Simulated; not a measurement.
The calculation used DFT PBE, scalar-relativistic, plane waves, PAW. All cells share a 420 eV cutoff and Γ-centred k meshes spaced about 0.3 Å⁻¹ or finer (0.25 for metals, 2π included). No spin polarisation.

Structures of Be₇Te, relaxed with PBE:

A.

```cif
data_structure
_symmetry_space_group_name_H-M 'P3'
_symmetry_Int_Tables_number 143
_cell_length_a 3.8426
_cell_length_b 3.8426
_cell_length_c 7.2215
_cell_angle_alpha 90.000
_cell_angle_beta 90.000
_cell_angle_gamma 120.000
_cell_volume 92.34
loop_
_atom_site_label
_atom_site_type_symbol
_atom_site_symmetry_multiplicity
_atom_site_Wyckoff_symbol
_atom_site_fract_x
_atom_site_fract_y
_atom_site_fract_z
_atom_site_occupancy
Be1 Be 3 d 0.33257 0.33409 0.25919 1
Be2 Be 1 b 0.33333 0.66667 0.51768 1
Be3 Be 3 d 0.99827 0.33299 0.00639 1
Te1 Te 1 a 0.00000 0.00000 0.66456 1
```

B.

```cif
data_structure
_symmetry_space_group_name_H-M 'P-3'
_symmetry_Int_Tables_number 147
_cell_length_a 3.8826
_cell_length_b 3.8826
_cell_length_c 14.2516
_cell_angle_alpha 90.000
_cell_angle_beta 90.000
_cell_angle_gamma 120.000
_cell_volume 186.05
loop_
_atom_site_label
_atom_site_type_symbol
_atom_site_symmetry_multiplicity
_atom_site_Wyckoff_symbol
_atom_site_fract_x
_atom_site_fract_y
_atom_site_fract_z
_atom_site_occupancy
Be1 Be 6 g 0.00449 0.33900 0.19006 1
Be2 Be 2 d 0.33333 0.66667 0.32296 1
Be3 Be 6 g 0.33374 0.00049 0.93711 1
Te1 Te 2 c 0.00000 0.00000 0.60986 1
```

With PBE the energies per atom relative to A are: B −134 meV.

**Question.** Does r2SCAN, as single points on these cells at 500 eV, keep the order?

**Answer.** The order stays B < A.

```
cell  group  coarse PBE screen (meV/atom, to 10)  PBE, fine mesh (meV/atom)  r2SCAN at the PBE cell (meV/atom)  r2SCAN pressure (GPa)  gap PBE (eV)  gap r2SCAN (eV)
   A     P3                                    0                          0                                  0                    0.3          0.00             0.00
   B    P-3                                 -140                       -134                               -143                    0.0          0.00             0.00
```

Energies count from A, gaps are read on the mesh, and pressure is positive in compression.

Even the lowest cell shown lies +0.06 eV/atom against the elements' standard structures at this level. Spin–orbit coupling, which can matter for Te, is left out. With atoms moved at random, B came back. A had no clear such test and can be a saddle point.

Wall time of the runs, where recorded: r2SCAN single point (2 runs, 8 to 16 atoms), 32 s to 1.7 min each on one thread; PBE cell relaxation (2 runs, 8 to 16 atoms), 74 s to 2.7 min each on one thread; PBE phonon run, 24 min on 3 threads. They ran on Intel Xeon at 2.7 GHz. Launch command of the longest: `dft run input.yaml --threads 3 --pin off --max-ram 7680MiB --backend cpu --events-out ev --progress --plain --runs-dir out`. Each time covers all that its run computed. The hosts were shared with other jobs. The program was a development build.
